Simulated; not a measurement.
A run of the program is set up as follows.

The input input.yaml:

```yaml
crystal:
  lattice:
    - [3.66317621, 0.0, 0.0]
    - [0.0, 3.66317621, 0.0]
    - [0.0, 0.0, 3.66317621]
  atoms:
    - { symbol: Sn, position: [0.0, 0.0, 0.0] }
    - { symbol: S, position: [0.5, 0.5, 0.5] }
hamiltonian:
  xc: pbe
  pseudopotentials: { kind: paw }
kpoints:
  mp_grid: { grid: [7, 7, 7] }
scf:
  occupations: { method: fermi_dirac, width: 0.05 }
output:
  forces: true
  stress: true
  eigenvalues: true
```

Potentials or basis: built-in PAW.

The run is started by

```console
$ dft run input.yaml --threads 2 --pin off --max-ram 5632MiB --backend cpu --events-out ev --progress --plain --runs-dir out
```

Task: Predict the pressure.

Result: -4.6 GPa.

Task: Estimate the band gap on the k mesh.

Result: None (metal or under the smearing width).
